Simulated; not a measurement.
The cell is Ga₂SbP, ordered on the zincblende lattice (R3m) with 8 atoms a cell; cell and atoms were relaxed with r2SCAN. It is trigonal, R3m (No. 160); conventional cell a = 4.103 Å, c = 40.198 Å, 24.42 Å³ an atom. P has 4 Ga at 2.35–2.47 Å; P has 4 Ga at 2.37–2.47 Å; Sb has 4 Ga at 2.57–2.66 Å; Sb has 4 Ga at 2.57–2.63 Å; Ga has 4 P at 2.37–2.47 Å; Ga has 3 P at 2.47 Å and 1 Sb at 2.66 Å; Ga has 4 Sb at 2.57–2.63 Å; Ga has 1 P at 2.35 Å and 3 Sb at 2.57 Å.

```xyz
8
Lattice="2.0517 1.1846 13.3994 -2.0517 1.1846 13.3994 0.0000 -2.3691 13.3994" Properties=species:S:1:pos:R:3 pbc="T T T"
P     0.0000    0.0000    0.1378
P     0.0000    0.0000   30.0099
Sb    0.0000    0.0000   19.9507
Sb    0.0000    0.0000   10.1762
Ga    0.0000    0.0000   27.6395
Ga    0.0000    0.0000   17.2952
Ga    0.0000    0.0000    7.5501
Ga    0.0000    0.0000   37.9835
```

The questions ask for values computed with a PAW code on this geometry. No spin polarisation and no zero-point or thermal motion; the cell was built from a prototype and may be hypothetical.

Question: Is there a gap with PBE, and of what kind?

Answer: PBE gives no gap: the lowest nominally empty band dips 0.05 eV below the top of the last filled one (its bottom at F–Γ (0.90 of the way from F), the top at Γ–T (0.40 of the way from Γ)), so the cell is a metal or semimetal at this level.

Question: Estimate the gap with r2SCAN on 8×8×8.

Answer: With r2SCAN the bands overlap by 0.07 eV (counted from 1, band 46 peaks at Γ and band 47 bottoms out at T): no gap.

Question: Estimate the gap with HSE06 on 4×4×4.

Answer: With HSE06 the gap is 0.17 eV and direct, at Γ.

Spin-orbit coupling is left out, which matters wherever the heavy atoms make up the band edges.

Wall times with 8 atoms in the input: PBE band structure, 31 s; r2SCAN single point, 61 s; PBE relaxation, 80 s; r2SCAN relaxation, 1.8 min; HSE06 single point, 5.9 min. They ran on 4 threads of Arm Neoverse V1. Launch command: `dft run input.yaml --threads 4 --pin off --max-ram 6451MiB --backend cpu --events-out ev --progress --plain --runs-dir out`. The times give a sense of scale, and aren't a controlled comparison. The hosts were shared with other jobs. The program was a development build.
